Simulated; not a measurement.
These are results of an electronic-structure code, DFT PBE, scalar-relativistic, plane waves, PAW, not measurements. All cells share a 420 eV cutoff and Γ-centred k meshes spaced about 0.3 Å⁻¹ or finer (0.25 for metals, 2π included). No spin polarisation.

All energies are static (0 K, no zero-point motion).

Compare these two cells of Tl₂Se, each relaxed at this level.

A.

```yaml
crystal:
  lattice:
    - [-1.92474, 1.92474, 6.64950]
    - [1.92474, -1.92474, 6.64950]
    - [1.92474, 1.92474, -6.64950]
  atoms:
    - { symbol: Tl, position: [0.62964, 0.62964, 0.00000] }
    - { symbol: Tl, position: [0.37036, 0.37036, 0.00000] }
    - { symbol: Se, position: [0.00000, 0.00000, 0.00000] }
```

B.

```yaml
crystal:
  lattice:
    - [4.50635, 0.00000, 0.00000]
    - [-2.25317, 3.90261, 0.00000]
    - [0.00000, 0.00000, 6.03522]
  atoms:
    - { symbol: Tl, position: [0.33333, 0.66667, 0.27322] }
    - { symbol: Tl, position: [0.66667, 0.33333, 0.72678] }
    - { symbol: Se, position: [0.00000, 0.00000, 0.00000] }
```

Question: Which form is favoured at zero pressure, and by what margin per atom?

Answer: B is lower, by 61 meV/atom. A has space group I4/mmm (No. 139), 32.8 Å³/atom and a gap of 0.14 eV on its mesh; B has the anti-cadmium iodide type, space group P-3m1 (No. 164), 35.4 Å³/atom and no gap. Counting Se atoms around Tl (those within 1.25 times the shortest such distance or 1.15 times the sum of covalent radii; the shortest distance is added where it is long for a bond), A has Tl 4 from 3.2 Å and B has Tl 3. In A, Tl has 4 Se at 3.22 Å, 1 Tl at 3.45 Å, 4 Tl at 3.85 Å and 4 Tl at 4.20 Å; Se is surrounded by 8 Tl at 3.22 Å and 4 Se at 3.85 Å. In B, Tl has 3 Se at 3.08 Å; Se is surrounded by 6 Tl at 3.08 Å. Both come from trial cells of a structure search.

No dispersion correction is applied, so the spacing and binding between layers, chains or molecules are poorly described (I4/mmm, P-3m1), and this can change margins and order among such cells. These runs have no spin–orbit coupling, which can matter for Tl. Kohn–Sham gaps at this level usually fall short of measured ones. The missing spin–orbit coupling can work the other way here. The zero gap of P-3m1 may come from the functional, which often closes small gaps. Small gaps are read on the mesh alone, and bands can cross between its points. With atoms moved at random, B came back. A had no clear such test and can be a saddle point.

Time and hardware: of two of the runs behind this (PBE cell relaxation; inputs of 3 atoms), the shorter needed 2.1 min of wall time and the longer 3.6 min, on one thread of Arm Neoverse V1. Launch command: `dft run input.yaml --threads 1 --pin off --max-ram 2560MiB --backend cpu --events-out ev --progress --plain --runs-dir out`. The hosts were shared, so the times are rough. The program was a development build.
